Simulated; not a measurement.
input.yaml

```yaml
crystal:
  lattice:
    - [-2.1006268266, 2.1006268266, 2.1006268266]
    - [2.1006268266, -2.1006268266, 2.1006268266]
    - [2.1006268266, 2.1006268266, -2.1006268266]
  atoms:
    - { symbol: "Y", position: [0.0, 0.0, 0.0] }
hamiltonian:
  xc: pbe
  pseudopotentials:
    kind: paw
    paw:
      "Y": "pseudopotentials/Y.paw"
basis:
  ecutwfc: 420
  fft_grid_basis: typed
kpoints:
  mp_grid: { grid: [12, 12, 12], shift: [0, 0, 0] }
magnetization:
  spin_polarized: false
scf:
  occupations: { method: fermi_dirac, width: 0.1 }
  lower_state_search: "off"
output:
  stress: true
```

Terminal output

```
Engine: dft, x86_64-unknown-linux-gnu
Pseudopotentials: kind: paw
Pseudopotential: Y, paw, valence charge 11, recommended cutoff 420 eV (normal) 
Functional definition: PBE
  parameter kappa = 0.804
  parameter beta = 0.06672455060314922
  exchange = pbe_x(kappa = kappa, mu = beta*pi^2/3)
  correlation = pbe_c(beta = beta)
Crystal: 1 atoms, lattice volume = 37.077 Å³
Basis set: ecut = 420 eV, 683 PW (Γ)
Bands: 10, of which v1, the nominal top of the filled ones, is band 6 counted from 1 (5 counted from 0)
Symmetry: 48 space group operations
Space group: Im-3m (ITA 229), of the structure as read, at distance tolerance 3.3e-5 Å
k-points: 72 of 1728
Non-local potential: Y, projectors of the file, l = 0: 3, l = 1: 2, l = 2: 2, l = 3: 1
PAW form: soft (Blöchl's): semilocal exchange-correlation on the pseudo side does not see the compensation charge
PAW one-centre angular grid: Y, 590 points (default); XC on 64 Gauss nodes
Initial density: superposition of atomic densities (neutral atoms: chi_scale 0, normalization atom), corrected by the library's trained network
Initial wavefunctions: pseudopotential atomic-orbital guess
Functional: x = pbe(κ = 0.804, μ = 0.2195149727645171), c = pbe(β = 0.06672455060314922)
SCF iter   1: F=—  HF=-3848.537004 eV  |F-HF|=—  |Δ(HF+E_count)|=         —  Δρ=1.55e-3  dr2=5.24e-4  ethr=1.77e-3  ⟨swp⟩=5.0  Hψ=4094  notcnv=0
SCF iter   2: F=—  HF=-3848.537289 eV  |F-HF|=—  |Δ(HF+E_count)|=   2.85e-4  Δρ=9.77e-4  dr2=2.23e-4  ethr=4.76e-6  ⟨swp⟩=2.1  Hψ=1632  notcnv=0
SCF iter   3: F=—  HF=-3848.537493 eV  |F-HF|=—  |Δ(HF+E_count)|=   2.04e-4  Δρ=1.86e-4  dr2=1.58e-5  ethr=2.02e-6  ⟨swp⟩=2.6  Hψ=995  notcnv=0
SCF iter   4: F=—  HF=-3848.537488 eV  |F-HF|=—  |Δ(HF+E_count)|=   4.69e-6  Δρ=1.14e-4  dr2=3.05e-6  ethr=1.44e-7  ⟨swp⟩=2.3  Hψ=1001  notcnv=0
iter 5 did not close the SCF: its close was put off for the readings that it lacked (scf_convergence_deferred on its scf_iter line)
SCF iter   5: F=-3848.537489 eV  HF=-3848.537489 eV  |F-HF|=2.01e-8  |Δ(HF+E_count)|=   7.11e-7  Δρ=1.42e-5  dr2=5.30e-8  ethr=2.77e-8  ⟨swp⟩=2.2  Hψ=1107  notcnv=0
SCF iter   6: F=-3848.537489 eV  HF=-3848.537489 eV  |F-HF|=4.18e-9  |Δ(HF+E_count)|=   4.68e-9  Δρ=5.14e-6  dr2=7.06e-9  ethr=4.82e-10  ⟨swp⟩=2.0  Hψ=2427  notcnv=0
SCF 1 converged in 6 iterations: F = -3848.537489 eV  dr2 = 7.06e-9
SCF converged after 6 iterations
Free energy (F): -3848.537489 eV
Harris-Foulkes:  -3848.537489 eV  (|F-HF|=4.18e-9)
Internal energy: -3848.450143 eV  (E = F + TS)
E sigma→0 (E₀):  -3848.493816 eV
Entropy (-TS):   -0.087345 eV (-87.345 meV/atom)
Fermi energy:    8.152548 eV
--- Per-component energies (eV) ---
  E_band       = -138.698932
  E_kinetic    = 302.256945
  E_local      = -656.928633  (includes V_loc(G=0)·N_el)
  E_nonlocal   = 49.803237
  E_hartree    = 208.237949
  E_xc         = -171.946042
  E_vxc        = -197.187103  (∫ρ·V_xc dr)
  E_paw        = -2825.236443  (= ΣΔE_a)
  E_vpaw       = -53.117401  (= ΣTr[D̂ρ^β])
  E_aug_tail   = 0.000003  (compensation charges beyond the density's cutoff)
  E_ewald      = -754.637160
  E_smearing   = -0.087345  (= −TS)
  E_closure    = 0.000000  (closes the sum)
  Σ components = -3848.537489   (vs F -3848.537489, Δ=0.00e0)
--- Stress (GPa, compression-positive) ---
       -3.655087       0.000000       0.000000
       -0.000000      -3.655087      -0.000000
        0.000000       0.000000      -3.655087
  P = ⅓ Tr σ = -3.6551 GPa (-36.551 kbar)
```

The PBE equation of state behind this needed 1.8 s on one thread (processor not recorded). The program was a development build.
